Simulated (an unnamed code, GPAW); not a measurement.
## A script for KNaCl₂ (GLLB-SC)

These are simulated results from GPAW 26.7.0, not measurements. The cell was built from a prototype and was relaxed with r2SCAN in plane waves (unnamed code). It may be hypothetical. All runs are without spin polarisation.

Space group R-3m (No. 166), trigonal; conventional cell a = 4.186 Å, c = 20.834 Å, 26.35 Å³ an atom. Na is surrounded by 6 Cl at 2.87 Å; K is surrounded by 6 Cl at 3.09 Å; Cl is surrounded by 3 Na at 2.87 Å and 3 K at 3.09 Å.

GLLB-SC is a model potential. Its fundamental gap is the Kohn-Sham gap plus a derivative discontinuity, which the script evaluates at the band edges among the listed k points. Its total energy isn't variational and serves nothing here.

run.py reads:

```python
import json
from ase import Atoms
from gpaw import GPAW, PW, FermiDirac

atoms = Atoms(['Na', 'K', 'Cl', 'Cl'],
              cell=[[2.093243, 1.208534, 6.944519], [-2.093243, 1.208534, 6.944519], [0.0, -2.417069, 6.944519]],
              scaled_positions=[[1.0, 0.0, -0.0], [0.5, 0.5, 0.5], [0.259284, 0.259284, 0.259284], [0.740716, 0.740716, 0.740716]],
              pbc=True)
calc = GPAW(mode=PW(400), xc='GLLBSC', kpts={'size': (6, 6, 6), 'gamma': True},
            occupations=FermiDirac(0.02), maxiter=100, legacy_gpaw=True, txt='gpaw.txt')
atoms.calc = calc
res = {'energy': atoms.get_potential_energy(force_consistent=True)}
res['electrons'] = calc.get_number_of_electrons()
res['k'] = calc.get_ibz_k_points().tolist()
res['levels'] = [calc.get_eigenvalues(kpt=i).tolist() for i in range(len(res['k']))]
points = [[0.0, 0.0, 0.0], [0.5, 0.5, 0.5], [0.813143, 0.186857, 0.5], [0.5, -0.186857, 0.186857], [0.5, 0.0, 0.0], [0.343428, -0.343428, 0.0], [0.656572, 0.0, 0.343428], [0.5, 0.0, 0.5]]
bands = calc.fixed_density(kpts=points, symmetry='off', nbands=round(res['electrons']) // 2 + 6, convergence={'bands': -2}, txt='bands.txt')
res['points'] = [bands.get_eigenvalues(kpt=i).tolist() for i in range(len(points))]
homo, lumo = bands.get_homo_lumo()
potential = calc.hamiltonian.xc.response.calculate_discontinuity_potential(homo, lumo)
res['discontinuity'] = bands.hamiltonian.xc.response.calculate_discontinuity(potential)
json.dump(res, open('results.json', 'w'))
print('free energy (eV):', round(res['energy'], 5))
```

Command: `python run.py`.

The log gpaw.txt, trimmed of paths, versions and times, then the last line on the terminal. An iter line gives the energy in eV and the logarithms of the changes of orbitals (plane waves alone) and density (c: converged):

```
___ ___ ___ _ _ _
 |   |   |_  | | | |

 | | | | | . | | | |

 |__ |  _|___|_____|  26.7.0
 |___|_|

Input parameters:
  kpts: {gamma: True,
         size: (6, 6, 6)}
  maxiter: 100
  mode: {ecut: 400.0,
         name: pw}
  occupations: {fixmagmom: False,
                name: fermi-dirac,
                width: 0.02}
  xc: GLLBSC

System changes: positions, numbers, cell, pbc, initial_charges, initial_magmoms

Initialize ...

species:
  Na:
    name:    Sodium
    Z:       11.0
    valence: 7
    core:    4
    charge:  0.0  # [|e|]
    compensation charges:
      type: gauss
      rc: 0.37  # [Å]
      lmax: 2
    cutoffs:
      filter: 2.17  # [Å]
      core: 2.51  # [Å]
    projectors
    | kind |    occ | energy [eV] | rcut [Å] |

    |------|--------|-------------|----------|

    |   3s |  1.000 |      -3.912 |    1.201 |

    |   2p |  6.000 |     -30.109 |    1.217 |

    |   3p |  0.000 |      -2.230 |    1.217 |

    |    s |        |      23.299 |    1.201 |

    |    d |        |       0.000 |    1.238 |

    Using partial waves for Na as LCAO basis

  K:
    name:    Potassium
    Z:       19.0
    valence: 9
    core:    10
    charge:  0.0  # [|e|]
    compensation charges:
      type: gauss
      rc: 0.35  # [Å]
      lmax: 2
    cutoffs:
      filter: 1.91  # [Å]
      core: 1.27  # [Å]
    projectors
    | kind |    occ | energy [eV] | rcut [Å] |

    |------|--------|-------------|----------|

    |   3s |  2.000 |     -35.517 |    1.122 |

    |   4s |  1.000 |      -3.176 |    1.122 |

    |   3p |  6.000 |     -18.819 |    1.106 |

    |    p |        |       8.392 |    1.106 |

    |    d |        |       0.000 |    0.937 |

    Using partial waves for K as LCAO basis

  Cl:
    name:    Chlorine
    Z:       17.0
    valence: 7
    core:    10
    charge:  0.0  # [|e|]
    compensation charges:
      type: gauss
      rc: 0.25  # [Å]
      lmax: 2
    cutoffs:
      filter: 1.40  # [Å]
      core: 1.49  # [Å]
    projectors
    | kind |    occ | energy [eV] | rcut [Å] |

    |------|--------|-------------|----------|

    |   3s |  2.000 |     -24.525 |    0.794 |

    |   3p |  5.000 |     -12.463 |    0.794 |

    |    s |        |       2.686 |    0.794 |

    |    p |        |      14.748 |    0.794 |

    |    d |        |       0.000 |    0.794 |

    Using partial waves for Cl as LCAO basis

Reference energy: -45838.409997  # eV

Spin-paired calculation

Convergence criteria:
 Maximum [total energy] change in last 3 cyles: 0.0005 eV / valence electron
 Maximum integral of absolute [dens]ity change: 0.0001 electrons / valence electron
 Maximum integral of absolute [eigenst]ate change: 4e-08 eV^2 / valence electron
 Maximum number of scf [iter]ations: 100
 (Square brackets indicate name in SCF output, whereas a 'c' in
 the SCF output indicates the quantity has converged.)

Symmetries present (total): 4

  ( 1  0  0)  ( 0  1  0)  ( 0 -1  0)  (-1  0  0)
  ( 0  1  0)  ( 1  0  0)  (-1  0  0)  ( 0 -1  0)
  ( 0  0  1)  ( 0  0  1)  ( 0  0 -1)  ( 0  0 -1)

216 k-points: 6 x 6 x 6 Monkhorst-Pack grid + [1/12,1/12,1/12]
68 k-points in the irreducible part of the Brillouin zone
       k-points in crystal coordinates                weights
   0:     0.00000000    0.00000000    0.00000000          1/216
   1:     0.00000000    0.00000000    0.16666667          2/216
   2:     0.00000000    0.00000000    0.33333333          2/216
   3:     0.00000000    0.00000000    0.50000000          1/216
   4:     0.16666667   -0.16666667    0.00000000          2/216
   5:     0.16666667   -0.16666667    0.16666667          4/216
   6:     0.16666667   -0.16666667    0.33333333          4/216
   7:     0.16666667   -0.16666667    0.50000000          2/216
   8:     0.16666667    0.00000000   -0.33333333          4/216
   9:     0.16666667    0.00000000   -0.16666667          4/216
          ...
  67:     0.50000000    0.50000000    0.50000000          1/216

Wave functions: Plane wave expansion
  Cutoff energy: 400.000 eV
  Number of coefficients (min, max): 1882, 1930
  Pulay-stress correction: 0.000000 eV/Ang^3 (de/decut=0.000000)
  Using FFTW library
  ScaLapack parameters: grid=1x1, blocksize=None
  Wavefunction extrapolation:
    Improved wavefunction reuse through dual PAW basis

Occupation numbers: Fermi-Dirac:
  width: 0.0200  # eV

Eigensolver
   Davidson(niter=2)

Densities:
  Coarse grid: 35*35*35 grid
  Fine grid: 70*70*70 grid
  Total Charge: 0.000000

Density mixing:
  Method: separate
  Backend: msr1
  Linear mixing parameter: 0.05
  old densities: 10
  Width of damping distribution: 1.1
  Damping of long wavelength oscillations: 20

Hamiltonian:
  XC and Coulomb potentials evaluated on a 70*70*70 grid
  Using the GLLBSC Exchange-Correlation functional
  External potential:
    NoExternalPotential

XC parameters: GLLBSC functional being used consists of
  -----------------------------------------------------------------------
  | Weight | Module     | Description                                   |

  -----------------------------------------------------------------------
  |  1.000 | SCREENING  | GGA_X_PBE_SOL with 2 nearest neighbor stencil |

  |  1.000 | RESPONSE   | eps=0.0500 eV                                 |

  |  1.000 | XC         | GGA_C_PBE_SOL with 2 nearest neighbor stencil |

  -----------------------------------------------------------------------

Total number of cores used: 1

Number of atoms: 4
Number of atomic orbitals: 20
Number of bands in calculation: 20
Number of valence electrons: 30
Bands to converge: occupied

... initialized

Initializing position-dependent things.

Density initialized from atomic densities
Creating initial wave functions:
  20 bands from LCAO basis set
Positions:
   0 Na     2.093243    1.208534    6.944519    ( 0.0000,  0.0000,  0.0000)
   1 K      0.000000   -0.000001   10.416778    ( 0.0000,  0.0000,  0.0000)
   2 Cl     0.000000   -0.000000    5.401808    ( 0.0000,  0.0000,  0.0000)
   3 Cl    -0.000000   -0.000001   15.431749    ( 0.0000,  0.0000,  0.0000)

Unit cell:
           periodic     x           y           z      points  spacing
  1. axis:    yes    2.093243    1.208534    6.944519    35     0.1021
  2. axis:    yes   -2.093243    1.208534    6.944519    35     0.1021
  3. axis:    yes    0.000000   -2.417069    6.944519    35     0.1021

  Lengths:   7.353133   7.353133   7.353133
  Angles:   33.078679  33.078679  33.078681

Effective grid spacing dv^(1/3) = 0.1350

iter:   1   -16.521165
iter:   2   -15.857998   -1.33  -1.34
iter:   3   -16.619143   -0.54  -1.33
iter:   4   -14.473127   -0.87  -1.25
iter:   5   -14.308187   -2.40  -1.37
iter:   6   -13.982973   -2.36  -1.43
iter:   7   -14.003954   -2.87  -1.54
iter:   8   -14.087837   -2.27  -1.72
iter:   9   -14.071896   -3.74  -2.62
iter:  10   -14.072739   -4.36  -2.91
iter:  11   -14.072618c  -5.02  -3.54
iter:  12   -14.069553c  -5.98  -3.45
iter:  13   -14.068006c  -6.15  -3.57
iter:  14   -14.068100c  -7.34  -4.58c
iter:  15   -14.068117c  -7.95c -4.82c

Converged after 15 iterations.

Energy contributions relative to reference atoms: (reference = -45838.409997)

Kinetic:        +26.653061
Potential:      -23.295928
External:        +0.000000
XC:             -16.689024
Entropy (-ST):   -0.000000
Local:           -0.736226
SIC:             +0.000000
--------------------------
Free energy:    -14.068117
Extrapolated:   -14.068117

GLLBSC response reference energy: -3.04712 eV (from HOMO)

Showing only first 2 kpts
 Kpt  Band  Eigenvalues  Occupancy
  0    13     -3.06285    2.00000
  0    14     -3.04691    2.00000
  0    15      3.53214    0.00000
  0    16      5.41854    0.00000

  1    13     -3.11548    2.00000
  1    14     -3.11111    2.00000
  1    15      4.14418    0.00000
  1    16      5.76333    0.00000

Fermi level: -1.24432

Gap: 6.579 eV
Transition (v -> c):
  (s=0, k=0, n=14, [0.00, 0.00, 0.00]) -> (s=0, k=0, n=15, [0.00, 0.00, 0.00])
No difference between direct/indirect transitions

free energy (eV): -14.06812
```

The gap in the log is over the mesh alone; results.json adds the listed points. GLLB-SC gives a gap of 9.60 eV (6.579 eV Kohn-Sham over the listed points plus 3.023 eV discontinuity). On the same cell, plane-wave PBE (unnamed code, 8×8×8 k points and the special points) gives a gap of 5.10 eV and r2SCAN a gap of 5.79 eV; on shared hosts these took about 6.9 and 21 core-seconds on the 4-atom cell. Semilocal gaps usually lie below measured ones.
